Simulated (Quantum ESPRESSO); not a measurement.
Crystal: BeAl5N.

```
CELL_PARAMETERS angstrom
3.84376 0.00000 0.00000
0.00000 3.84376 0.00000
0.00000 0.00000 6.17540
ATOMIC_POSITIONS crystal
Be 0.00000 0.00000 0.50000
Al 0.50000 0.50000 0.00000
Al 0.00000 0.50000 0.69300
Al 0.50000 0.00000 0.30700
Al 0.00000 0.50000 0.30700
Al 0.50000 0.00000 0.69300
N 0.00000 0.00000 0.00000
```

The cell was built by a generator and needn't be a form met in nature.

- Program: Quantum ESPRESSO 7.5
- Task: relaxation of cell and atoms
- Functional: PBEsol
- Potentials or basis: PseudoDojo 0.4.1 SR LDA standard
- Cutoff: 1197 eV
- Density cutoff: 4789 eV
- k mesh: 4 × 4 × 3
- Occupations: fermi-dirac, width 0.2 eV
- Spin: no spin polarisation

At the start: pressure 8.7 GPa; volume 13.03 Å³/atom.

Task: Where does the relaxation end?

Result: Over 17 steps the energy falls by 159.3 meV/atom and the volume is 13.84 Å³/atom (+6.2 %); space group P4/mmm (No. 123, to 0.05 Å).

Step by step:
```
step  energy change (eV)  largest force (eV/Å)  pressure (GPa)  volume (Å³)
   1              0.0000                2.3075            8.74        91.24
   2             -0.3021                1.6433            7.35        91.64
   3             -0.7325                0.3383            4.83        92.91
   4             -0.7920                0.0086            4.07        93.61
   5             -0.8161                0.1637            3.41        94.31
   6             -0.8343                0.2556            2.66        95.09
   7             -0.8640                0.3213            1.24        96.56
   8             -0.9005                0.3120           -0.69        98.57
   9             -0.9341                0.2201           -2.41       100.30
  10             -0.9603                0.0675           -3.35       101.07
  11             -0.9739                0.0622           -3.27       100.75
  12             -0.9839                0.1246           -2.85       100.14
  13             -1.0101                0.2113           -1.78        98.77
  14             -1.0539                0.2612           -0.26        96.95
  15             -1.0972                0.1794            1.08        95.62
  16             -1.1124                0.0471            0.77        96.10
  17             -1.1153                0.0001            0.06        96.89
```

Final structure:
```cif
data_structure
_symmetry_space_group_name_H-M 'P 1'
_symmetry_Int_Tables_number 1
_cell_length_a 3.7130
_cell_length_b 3.7130
_cell_length_c 7.0280
_cell_angle_alpha 90.000
_cell_angle_beta 90.000
_cell_angle_gamma 90.000
_cell_volume 96.89
loop_
_atom_site_label
_atom_site_type_symbol
_atom_site_fract_x
_atom_site_fract_y
_atom_site_fract_z
_atom_site_occupancy
Be1 Be 0.00000 0.00000 0.50000 1
Al1 Al 0.50000 0.50000 0.00000 1
Al2 Al 0.00000 0.50000 0.71531 1
Al3 Al 0.50000 0.00000 0.28469 1
Al4 Al 0.00000 0.50000 0.28469 1
Al5 Al 0.50000 0.00000 0.71531 1
N1 N 0.00000 0.00000 0.00000 1
```

Caveat: the k mesh is coarse (spacing up to 0.41 Å⁻¹), so the values aren't converged; the potentials were made for another functional, which shifts forces and pressure.

Time and hardware: the PBEsol cell relaxation behind this (7 atoms in its input) took 4.6 min (wall time) on one thread of AMD EPYC 9R45 (Zen 5). The host was shared with other jobs, which can slow a run.
